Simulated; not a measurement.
**FeSbO4: one candidate structure**

Aim: relax FeSbO4 from this start, structure listed in a database for this formula (Cmmm, No. 65), and see where it ends.

Method: DFT PBE, scalar-relativistic, plane waves, PAW.

### 1 The system as given

It takes space group Cmmm (No. 65, orthorhombic). Conventional cell: a = 6.473 Å, b = 6.698 Å, c = 3.075 Å, α = 90.00°, β = 90.00°, γ = 90.00°. Around Fe (site symmetry mmm) lie 6 O at 2.00 to 2.06 Å. Sb (site symmetry mmm) has 6 O at 1.96 to 2.01 Å in its first shell of neighbours. O (site symmetry 2mm) has 1 Sb at 1.96 Å and 2 Fe at 2.00 Å in its first shell of neighbours. Around O (site symmetry m2m) lie 2 Sb at 2.01 Å and 1 Fe at 2.06 Å.

Coordinates:

```cif
data_structure
_symmetry_space_group_name_H-M 'Cmmm'
_symmetry_Int_Tables_number 65
_cell_length_a 6.4727
_cell_length_b 6.6977
_cell_length_c 3.0751
_cell_angle_alpha 90.000
_cell_angle_beta 90.000
_cell_angle_gamma 90.000
_cell_volume 133.31
loop_
_atom_site_label
_atom_site_type_symbol
_atom_site_symmetry_multiplicity
_atom_site_Wyckoff_symbol
_atom_site_fract_x
_atom_site_fract_y
_atom_site_fract_z
_atom_site_occupancy
Fe1 Fe 2 c 0.50000 0.00000 0.50000 1
Sb1 Sb 2 a 0.00000 0.00000 0.00000 1
O1 O 4 g 0.30264 0.00000 0.00000 1
O2 O 4 j 0.50000 0.30709 0.50000 1
```

(A quick probe on a coarse mesh, which set the mesh and smearing, is not shown.)

### 3 Coarse relaxation

Contents of input.yaml:

```yaml
crystal:
  lattice:
    - [3.2363364005, -3.3488517124, 0.0]
    - [3.2363364005, 3.3488517124, 0.0]
    - [0.0, 0.0, 3.07510828]
  atoms:
    - { symbol: Fe, position: [0.5, 0.5, 0.5], spin: 4.04 }
    - { symbol: Sb, position: [0.0, 0.0, 0.0] }
    - { symbol: O, position: [0.30264023, 0.30264023, 0.0], spin: 0.21 }
    - { symbol: O, position: [0.69735977, 0.69735977, 0.0], spin: 0.21 }
    - { symbol: O, position: [0.19291241, 0.80708759, 0.5], spin: 0.12 }
    - { symbol: O, position: [0.80708759, 0.19291241, 0.5], spin: 0.12 }
basis:
  ecutwfc: 420
kpoints:
  mp_grid: { grid: [4, 4, 6] }
hamiltonian:
  xc: pbe
scf:
  occupations: { method: gaussian, width: 0.1 }
  lower_state_search: "off"
output:
  forces: true
  stress: true
  eigenvalues: true
  populations: true
magnetization:
  spin_polarized: true
relax:
  adjacent_minimum: "off"
  f_tol: 0.04
  max_steps: 70
  cell: { stress_tol: 0.4 }
```

Launch:

```bash
$ dft run input.yaml --threads 1 --pin off --max-ram 2560MiB --backend cpu --events-out ev --progress --plain --runs-dir out
```

The session goes on with these runs: the relaxation.

Before running it: what results should come out?

As calculated:

Formation energies count from the elements, computed with the same settings in runs not shown here.

```
                          quantity                                                                      value
               cell (conventional)  a = 6.550 Å, b = 6.873 Å, c = 3.086 Å, α = 90.00°, β = 90.00°, γ = 90.00°
                       space group                                                              Cmmm (No. 65)
                            volume                                                              11.58 Å³/atom
                   gap on the mesh                                                               none (metal)
formation energy from the elements                                                             -1.251 eV/atom
                    largest moment                                                                    3.60 μB
```

What this shows: The space group stayed Cmmm, and from the first guess the volume went from 11.11 to 11.58 Å³/atom. With -1.25 eV/atom it lies under the elements, which doesn't yet make it stable against other compounds of them. The runs treat Sb without spin-orbit coupling. With one magnetic atom in the cell only ferromagnetic order fits, and no U was applied, so an antiferromagnetic state was not tested. Without a U such compounds often come out metallic though many are antiferromagnetic insulators.

Wall-clock times with 6 atoms in the input: PBE single point, 13 s; PBE cell relaxation (2 runs), 57 s to 4.3 min each. They ran on one thread of Arm Neoverse V1. The times give a sense of scale, and aren't a controlled comparison. The hosts were shared, so the times are rough. The program was a development build.
